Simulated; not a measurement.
Li3ClO built on the antiperovskite prototype, relaxed with r2SCAN. It is cubic, Pm-3m (No. 221); a = 3.849 Å in the conventional setting, 11.40 Å³ an atom. Cl is surrounded by 12 Li at 2.72 Å; O is surrounded by 6 Li at 1.92 Å; Li is surrounded by 2 O at 1.92 Å and 4 Cl at 2.72 Å.

```
Cl O Li
1.0
     3.84900    0.00000    0.00000
     0.00000    3.84900    0.00000
     0.00000    0.00000    3.84900
Cl O Li
1 1 3
Direct
  0.00000 0.00000 0.00000
  0.50000 0.50000 0.50000
  0.50000 0.50000 0.00000
  0.50000 0.00000 0.50000
  0.00000 0.50000 0.50000
```

5 runs of the program on this cell differ in the functional (and in the settings that go with it). Levels are in eV from each run's valence top; v1 is the last filled band, c1 the first empty one.

Run A, mean stress -3.4 GPa (compression positive):

| point | v2 | v1 | c1 | c2 |
| --- | --- | --- | --- | --- |
| Γ | -0.55 | -0.55 | 4.86 | 6.88 |
| X | -1.23 | -1.05 | 6.30 | 6.49 |
| M | 0.00 | 0.00 | 4.64 | 6.77 |
| R | -0.78 | -0.78 | 8.73 | 8.73 |

Run B, mean stress +1.6 GPa (compression positive):

| point | v2 | v1 | c1 | c2 |
| --- | --- | --- | --- | --- |
| Γ | -0.54 | -0.54 | 5.02 | 7.01 |
| X | -1.15 | -1.00 | 6.48 | 6.68 |
| M | 0.00 | 0.00 | 4.89 | 6.89 |
| R | -0.74 | -0.74 | 8.88 | 8.88 |

Run C, mean stress 0.0 GPa (compression positive):

| point | v2 | v1 | c1 | c2 |
| --- | --- | --- | --- | --- |
| Γ | -0.54 | -0.54 | 5.81 | 7.59 |
| X | -1.13 | -0.95 | 7.09 | 7.43 |
| M | 0.00 | 0.00 | 5.61 | 7.57 |
| R | -0.73 | -0.73 | 9.58 | 9.58 |

Run D, mean stress -0.2 GPa (compression positive):

| point | v2 | v1 | c1 | c2 |
| --- | --- | --- | --- | --- |
| Γ | -0.55 | -0.55 | 7.32 | 9.31 |
| X | -1.28 | -1.08 | 8.79 | 9.06 |
| M | 0.00 | 0.00 | 7.16 | 9.27 |
| R | -0.85 | -0.85 | 11.39 | 11.39 |

Run E, mean stress -0.6 GPa (compression positive):

| point | v2 | v1 | c1 | c2 |
| --- | --- | --- | --- | --- |
| Γ | -0.54 | -0.54 | 7.94 | 9.91 |
| X | -1.32 | -1.10 | 9.40 | 9.69 |
| M | 0.00 | 0.00 | 7.77 | 9.90 |
| R | -0.88 | -0.88 | 12.05 | 12.05 |

Q: Match the runs to LDA, PBE, r2SCAN, DDH-PBE0, PBE0.

A: A is LDA, B is PBE, C is r2SCAN, D is PBE0, E is DDH-PBE0. In order of the gap: LDA 4.64, PBE 4.89, r2SCAN 5.61, PBE0 7.16, DDH-PBE0 7.77 eV.

(Calculated; spin-unpolarised; the phase may be known or hypothetical.)

The stress of a hybrid is loosely converged in these runs.

The meshes of the hybrids are coarse, so their gaps aren't converged to the digits shown.

Run times: 8 timed runs behind this (inputs of 5 atoms) took 0.65 to 18 s of wall time each (median 4.3 s), on 4 threads of Intel Xeon Platinum 8259CL (Skylake/Cascade Lake). Of these: LDA single point, 0.65 s; PBE band structure, 0.91 s; r2SCAN single point, 1.5 s; PBE relaxation, 4.2 s; r2SCAN relaxation, 4.4 s; PBE0 single point, 16 s. Launch command: `dft run input.yaml --threads 4 --pin off --max-ram 7372MiB --backend cpu --events-out ev --progress --plain --runs-dir out`. This isn't a like-for-like benchmark. The hosts were shared, and the program was a development build.
